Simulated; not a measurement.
**LaNiBN single point**

input.yaml

```yaml
crystal:
  lattice:
    - [3.619983, -0.013862, 0.00859]
    - [-0.013862, 3.748332, 0.003312]
    - [0.017595, 0.006783, 7.420072]
  atoms:
    - { symbol: B, position: [0.768533, 0.750237, 0.439436] }
    - { symbol: B, position: [0.251913, 0.242908, 0.561793] }
    - { symbol: La, position: [0.255001, 0.248277, 0.171551] }
    - { symbol: La, position: [0.751482, 0.752836, 0.829126] }
    - { symbol: "N", position: [0.751372, 0.752484, 0.181152] }
    - { symbol: "N", position: [0.257476, 0.259135, 0.820895] }
    - { symbol: Ni, position: [0.758629, 0.253092, 0.503821] }
    - { symbol: Ni, position: [0.262174, 0.759119, 0.497343] }
kpoints:
  mp_grid: { grid: [5, 5, 3], shift: [0.5, 0.5, 0.0] }
magnetization:
  spin_polarized: true
scf:
  occupations: { method: methfessel_paxton, width: 0.2724 }
  lower_state_search: "off"
  max_iter: 200
hamiltonian:
  pseudopotentials: { kind: paw }
  xc: pbesol
  hubbard:
    projectors: all-electron-ortho-atomic
    sites:
      - { species: Ni, l: d, u_eff: 3.48 }
      - { species: "N", l: p, u_eff: 0.0 }
    v: [{ species: [Ni, "N"], l: [d, p], v: 0.73, r_cut: 3.52 }]
basis:
  ecutwfc: 420
  fft_grid_basis: typed
output:
  forces: true
  stress: true
  eigenvalues: true
  populations: true
  elf: true
  write_potential: true
  volumetric_format: npy
  dos:
    e_range: [-12, 8]
    de: 0.05
    projected: { site_lists: { B: [B], La: [La], "N": ["N"], Ni: [Ni] } }
checkpoint:
  read: saved_state
```

The saved state is an earlier solution for the same cell, perhaps on another mesh. The state carries no moments; the state need not be the lowest.

Output (shortened):

```
B: projections on atomic orbitals take those of the free atom [He] 2s2 2p1, of charge +0.00 (hamiltonian.pseudopotentials.projection_atoms); the dataset's partial waves leave at most 3.0e-9 of an orbital's norm unspanned inside its sphere
La: projections on atomic orbitals take those of the free atom [Kr 4d10] 4f0 5s2 5p6 5d1 6s2, of charge +0.00 (hamiltonian.pseudopotentials.projection_atoms); the dataset's partial waves leave at most 1.9e-5 of an orbital's norm unspanned inside its sphere
N: projections on atomic orbitals take those of the free atom [He] 2s2 2p3, of charge +0.00 (hamiltonian.pseudopotentials.projection_atoms); the dataset's partial waves leave at most 9.3e-9 of an orbital's norm unspanned inside its sphere
Ni: projections on atomic orbitals take those of the free atom [Ne] 3s2 3p6 3d8 4s2, of charge +0.00 (hamiltonian.pseudopotentials.projection_atoms); the dataset's partial waves leave at most 1.6e-6 of an orbital's norm unspanned inside its sphere
band count auto-derived: 47 (N_el = 74.0; filled up to band 37; 45 by the electrons, moments and atoms)
Pseudopotentials: kind: paw
Pseudopotential: B, paw, valence charge 3, recommended cutoff 420 eV (normal), B.paw
Pseudopotential: La, paw, valence charge 11, recommended cutoff 420 eV (normal), La.paw
Pseudopotential: N, paw, valence charge 5, recommended cutoff 420 eV (normal), N.paw
Pseudopotential: Ni, paw, valence charge 18, recommended cutoff 420 eV (normal), Ni.paw
Functional definition: PBEsol
  exchange = pbesol_x
  correlation = pbesol_c
Crystal: 8 atoms, lattice volume = 100.680 Å³
Basis set: ecut = 420 eV, 1971 PW (Γ), exchange–correlation on 50×54×100 points (8 copies of the dense FFT grid, shifted against one another)
Bands: 47, of which v1, the nominal top of the filled ones, is band 37 counted from 1 (36 counted from 0)
Symmetry: 1 space group operations
Space group: P1 (ITA 1), of the structure as read, at distance tolerance 4.7e-5 Å
k-points: 38 of 75 (time reversal used)
Initial density: read from a saved state, or passed on in memory by an earlier SCF of this step, an earlier step, the calling program or the single point that the run made first
Functional: x = pbesol(κ = 0.804, μ = 0.1235), c = pbesol(β = 0.046)
SCF iter   1: F=—  Δρ=5.33e-3  dr2=1.25e-2  dr2_m=0.00e0  M=0.000 μB ∫|m|=0.000 μB
SCF iter   2: F=—  S|Δr|=    0.00e0  Δρ=3.81e-3  dr2=4.28e-3  dr2_m=0.00e0  M=0.000 μB ∫|m|=0.000 μB
SCF iter   3: F=—  S|Δr|=    0.00e0  Δρ=2.45e-3  dr2=2.36e-3  dr2_m=0.00e0  M=0.000 μB ∫|m|=0.000 μB
SCF iter   4: F=—  S|Δr|=    0.00e0  Δρ=1.80e-4  dr2=6.54e-5  dr2_m=0.00e0  M=0.000 μB ∫|m|=0.000 μB
SCF iter   5: F=—  S|Δr|=    0.00e0  Δρ=7.73e-5  dr2=1.56e-5  dr2_m=0.00e0  M=0.000 μB ∫|m|=0.000 μB
SCF iter   6: F=—  S|Δr|=    0.00e0  Δρ=3.84e-5  dr2=4.47e-6  dr2_m=0.00e0  M=0.000 μB ∫|m|=0.000 μB
SCF iter   7: F=—  S|Δr|=    0.00e0  Δρ=1.54e-5  dr2=9.36e-7  dr2_m=0.00e0  M=0.000 μB ∫|m|=0.000 μB
SCF iter   8: F=-24995.9239 eV  S|Δr|=    0.00e0  Δρ=4.09e-6  dr2=7.96e-8  dr2_m=0.00e0  M=0.000 μB ∫|m|=0.000 μB
Magnetization: 0.0000 μB (37.0000 up, 37.0000 down)
Absolute magnetization: 0.0000 μB (∫|ρ↑−ρ↓|)
Spin contamination: 0.0000 ħ² per cell (⟨S²⟩ above its minimum at these occupations)
Per-site moments (μB) at R_I (Å): [(0.0, 0.7590), (0.0, 0.7588), (0.0, 1.0701), (0.0, 1.0580), (0.0, 0.7911), (0.0, 0.7936), (0.0, 0.7588), (0.0, 0.7590)]
Free energy (F): -24995.9239 eV
Harris-Foulkes:  -24995.9239 eV  (|F-HF|=2.38e-8)
Internal energy: -24995.9058 eV  (E = F + TS)
E sigma→0 (E₀):  -24995.9194 eV
Entropy (-TS):   -0.0182 eV (-2.271 meV/atom)
Fermi energy:    14.6982 eV
--- Stress (GPa, compression-positive) ---
       22.4248       0.4236       0.0682
        0.4236      10.0237       0.2481
        0.0682       0.2481      -5.1087
  P = ⅓ Tr σ = 9.1133 GPa (91.133 kbar)
```

Origin: a strained cell with displaced atoms, so it need not be a known compound. Caveats: the input typed no starting moments; the k mesh is coarse if the cell is a metal; atoms or cell far from equilibrium; wide smearing.

Cost: the run behind this (8 atoms in its input) took 45 s (wall time) on one thread (processor not recorded). The program was a development build.
